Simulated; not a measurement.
Input

```yaml
crystal:
  lattice:
    - [-4.700805446, 4.6850617016, 2.5515399384]
    - [4.6850617016, -4.700805446, 2.5515399384]
    - [4.7359858885, 4.7359858885, -2.5803746351]
  atoms:
    - { symbol: Cs, position: [0.9997309429, 0.0002690571, 1.0] }
    - { symbol: Cs, position: [0.7502690571, 0.2497309429, 0.5] }
hamiltonian:
  xc: pbesol
  pseudopotentials:
    kind: paw
    paw:
      Cs: "pseudopotentials/Cs.paw"
basis:
  ecutwfc: 420
  fft_grid_basis: typed
kpoints:
  mp_grid: { grid: [12, 12, 8], shift: [0, 0, 0] }
magnetization:
  spin_polarized: false
scf:
  occupations: { method: fermi_dirac, width: 0.1 }
```

Output

```
Warning: the record states the generating functional pbe (its physics header spells it `PBE`), which answers neither for hamiltonian.xc's functional nor for the pbesol family's — results may be inconsistent (PPs are generated against a specific XC)
Engine: dft, aarch64-unknown-linux-gnu
Pseudopotentials: kind: paw
Pseudopotential: Cs, paw, valence charge 9, recommended cutoff 420 eV (normal) 
Functional definition: PBEsol
  exchange = pbesol_x
  correlation = pbesol_c
Crystal: 2 atoms, lattice volume = 226.457 Å³
Basis set: ecut = 420 eV, 4391 PW (Γ)
Bands: 13, of which v1, the nominal top of the filled ones, is band 9 counted from 1 (8 counted from 0)
Symmetry: 4 space group operations
Space group: C2/c (ITA 15), of the structure as read, at distance tolerance 6.1e-5 Å
k-points: 320 of 1152
Non-local potential: Cs, projectors of the file, l = 0: 3, l = 1: 2, l = 2: 2, l = 3: 2
PAW form: soft (Blöchl's): semilocal exchange-correlation on the pseudo side does not see the compensation charge
PAW frozen core: Cs, regenerated for the run's functional, and the local potential with it (the file was generated under x = pbe(κ = 0.804, μ = 0.2195149727645171), c = pbe(β = 0.06672455060314922))
PAW one-centre angular grid: Cs, 194 points (default); XC on 64 Gauss nodes
Initial density: superposition of atomic densities (neutral atoms: chi_scale 0, normalization atom), corrected by the library's trained network
Initial wavefunctions: pseudopotential atomic-orbital guess
Functional: x = pbesol(κ = 0.804, μ = 0.12345679012345678), c = pbesol(β = 0.046)
SCF iter   1: F=—  HF=-11171.508788 eV  |F-HF|=—  |Δ(HF+E_count)|=         —  Δρ=7.09e-4  dr2=1.51e-3  ethr=1.77e-3  ⟨swp⟩=6.3  Hψ=27422  notcnv=0
SCF iter   2: F=—  HF=-11171.509632 eV  |F-HF|=—  |Δ(HF+E_count)|=   8.43e-4  Δρ=4.45e-4  dr2=8.16e-4  ethr=8.37e-6  ⟨swp⟩=2.3  Hψ=9765  notcnv=0
SCF iter   3: F=—  HF=-11171.510040 eV  |F-HF|=—  |Δ(HF+E_count)|=   4.09e-4  Δρ=1.49e-4  dr2=1.53e-4  ethr=4.53e-6  ⟨swp⟩=2.9  Hψ=7317  notcnv=0
SCF iter   4: F=—  HF=-11171.510064 eV  |F-HF|=—  |Δ(HF+E_count)|=   2.41e-5  Δρ=5.78e-5  dr2=2.20e-5  ethr=8.52e-7  ⟨swp⟩=2.0  Hψ=6368  notcnv=0
SCF iter   5: F=—  HF=-11171.510071 eV  |F-HF|=—  |Δ(HF+E_count)|=   6.29e-6  Δρ=1.83e-5  dr2=9.61e-7  ethr=1.22e-7  ⟨swp⟩=2.3  Hψ=7030  notcnv=0
SCF iter   6: F=-11171.510072 eV  HF=-11171.510072 eV  |F-HF|=4.03e-8  |Δ(HF+E_count)|=   1.09e-6  Δρ=3.28e-6  dr2=5.47e-8  ethr=5.56e-10  ⟨swp⟩=1.5  Hψ=12752  notcnv=0
SCF 1 converged in 6 iterations: F = -11171.510072 eV  dr2 = 5.47e-8
SCF converged after 6 iterations
Free energy (F): -11171.510072 eV
Harris-Foulkes:  -11171.510072 eV  (|F-HF|=4.03e-8)
Internal energy: -11171.431142 eV  (E = F + TS)
E sigma→0 (E₀):  -11171.470607 eV
Entropy (-TS):   -0.078930 eV (-39.465 meV/atom)
Fermi energy:    2.226816 eV
--- Per-component energies (eV) ---
  E_band       = -185.292775
  E_kinetic    = 281.849308
  E_local      = -797.173003  (includes V_loc(G=0)·N_el)
  E_nonlocal   = 62.601139
  E_hartree    = 279.780656
  E_xc         = -342.510236
  E_vxc        = -248.427114  (∫ρ·V_xc dr)
  E_paw        = -9967.163152  (= ΣΔE_a)
  E_vpaw       = -43.706986  (= ΣTr[D̂ρ^β])
  E_aug_tail   = -0.000003  (compensation charges beyond the density's cutoff)
  E_ewald      = -689.104172
  E_core_change = 0.288320  (= ΣΔE_core)
  E_smearing   = -0.078930  (= −TS)
  E_closure    = 0.000000  (closes the sum)
  Σ components = -11171.510072   (vs F -11171.510072, Δ=0.00e0)
```

The run behind this (2 atoms in its input) needed 24 s (wall time) on 2 threads (processor not recorded). The program was a development build.
